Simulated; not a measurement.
Relaxing iron (A15)

Level of theory: DFT, PBE, plane waves (420 eV) with PAW, scalar-relativistic.

k-point mesh 6×6×6, Fermi-Dirac smearing 0.05 eV, starting moments 2.50 ×8 μB. Cell and atoms relax.

Starting structure:

```
Fe
1.0
     4.55029    0.00000    0.00000
     0.00000    4.55029    0.00000
     0.00000    0.00000    4.55029
Fe
8
Direct
  0.00000 0.00000 0.00000
  0.50000 0.50000 0.50000
  0.25000 0.00000 0.50000
  0.75000 0.00000 0.50000
  0.50000 0.25000 0.00000
  0.50000 0.75000 0.00000
  0.00000 0.50000 0.25000
  0.00000 0.50000 0.75000
```

Question: What cell does the relaxation end in?

Answer: Pm-3n (spin ignored) with a = 4.515 Å; 11.50 Å³ per atom against 11.78 at the start (-2.3 %).

Question: How much energy does the relaxation gain?

Answer: 3.2 meV per atom.

Question: Which magnetic state does it end in?

Answer: ferromagnetic, net 2.15 μB per atom; moments 2.20 ×6, 2.12 ×2 μB.

The PBE relaxation behind this (8 atoms in its input) took 2.1 min (wall time) on 2 threads (processor not recorded). The program was a development build.
